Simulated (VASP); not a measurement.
**VASP 6.6.1 run: BeSe**

INCAR

```
GGA = PE
ENCUT = 600
NSW = 30
MAGMOM = 1
PREC = Accurate
LWAVE = .FALSE.
NELM = 54
ISMEAR = -1
LASPH = .TRUE.
EDIFF = 1E-7
EDIFFG = -5E-3
LREAL = .FALSE.
NBANDS = 11
SIGMA = 0.02
ISIF = 3
IBRION = 2
LCHARG = .FALSE.
ISPIN = 2
```

KPOINTS

```
KPOINTS created by Atomic Simulation Environment
0
Gamma
10 10 10
0 0 0
```

POSCAR

```
Be Se
 1.0000000000000000
     0.0000000000000000    2.2168260000000002    2.2168260000000002
     2.2168260000000002    0.0000000000000000    2.2168260000000002
     2.2168260000000002    2.2168260000000002    0.0000000000000000
 Be  Se
   1   1
Cartesian
  0.0000000000000000  0.0000000000000000  0.0000000000000000
  2.2168260000000002  2.2168260000000002  2.2168260000000002
```

The recommended PBE PAW datasets give the neutral cell 8 valence electrons.

Command

```
mpirun -np 1 vasp_std
```

Standard output (part)

```
POSCAR found type information on POSCAR BeSe
 POSCAR found :  2 types and       2 ions
|     EEEEEEE  RRRRRR   RRRRRR   OOOOOOO  RRRRRR      ###     ###     ###     |
|     E        R     R  R     R  O     O  R     R     ###     ###     ###     |
|     E        R     R  R     R  O     O  R     R     ###     ###     ###     |
|     EEEEE    RRRRRR   RRRRRR   O     O  RRRRRR       #       #       #      |
|     E        R    R   R    R   O     O  R    R      ###     ###     ###     |
|     EEEEEEE  R     R  R     R  OOOOOOO  R     R     ###     ###     ###     |
|     ERROR: You have set 1 value(s) for MAGMOM; however for                  |
|     spin-polarized calculations (ISPIN=2), MAGMOM has to be a list of       |
|     NIONS values. NIONS=2 in your calculation.                              |
|       ---->  I REFUSE TO CONTINUE WITH THIS SICK JOB ... BYE!!! <----       |
```

VASP stopped before the first electronic step.

The fault: too few starting moments.

The run took about 0.9 s on one core of a shared host (Intel Xeon Platinum 8488C).
